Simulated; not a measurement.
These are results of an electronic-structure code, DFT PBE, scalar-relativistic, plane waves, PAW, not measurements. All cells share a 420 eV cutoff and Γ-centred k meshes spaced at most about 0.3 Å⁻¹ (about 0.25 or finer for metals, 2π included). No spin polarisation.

All energies are static (0 K, no zero-point motion).

Two relaxed structures of ZnCd₂Se₂S:

A.

Space group R3m:H (No. 160). a = 4.201 Å, b = 4.201 Å, c = 31.093 Å, α = 90.00°, β = 90.00°, γ = 120.00°
```tsv
atom	site	symmetry	x	y	z
Zn	3a	3m	0.0000	0.0000	0.2645
Cd	3a	3m	0.6667	0.3333	0.1514
Cd	3a	3m	0.0000	0.0000	0.0417
Se	3a	3m	0.0000	0.0000	0.1846
Se	3a	3m	0.6667	0.3333	0.2888
S	3a	3m	0.6667	0.3333	0.0692
```

B.

Space group P4/mmm (No. 123). a = 5.223 Å, b = 5.223 Å, c = 5.533 Å, α = 90.00°, β = 90.00°, γ = 90.00°
```
atom  site  symmetry       x       y       z
  Zn    1b     4/mmm  0.0000  0.0000  0.5000
  Cd    2f      mmm.  0.0000  0.5000  0.0000
  Se    2h       4mm  0.5000  0.5000  0.2638
   S    1a     4/mmm  0.0000  0.0000  0.0000
```

Question: Which would you expect to be lower, and how large is the difference?

Answer: A is lower, by 0.57 eV/atom. A has space group R3m (No. 160), 26.4 Å³/atom and a gap of 0.67 eV on its mesh; B has space group P4/mmm (No. 123), 25.2 Å³/atom and no gap. Counting S or Se atoms around Cd and Zn (for each partner element, those within 1.25 times its shortest distance or 1.15 times the sum of covalent radii, where it is the nearest in units of that sum or under 1.3; the shortest distance is added where it is long for a bond), A has Zn 4, Cd 4 and B has Zn 2 from 2.8 Å, Cd 6. B holds Se–Se pairs (shortest 2.61 Å); in A the shortest Se–Se distance is 4.05 Å. The lower one is the more open, so pressure narrows the difference. Origin: A, invented, then shaken at random and relaxed again; B, invented.

Kohn–Sham gaps at this level usually fall short of measured ones. Cells relaxed within their symmetry can be saddle points.
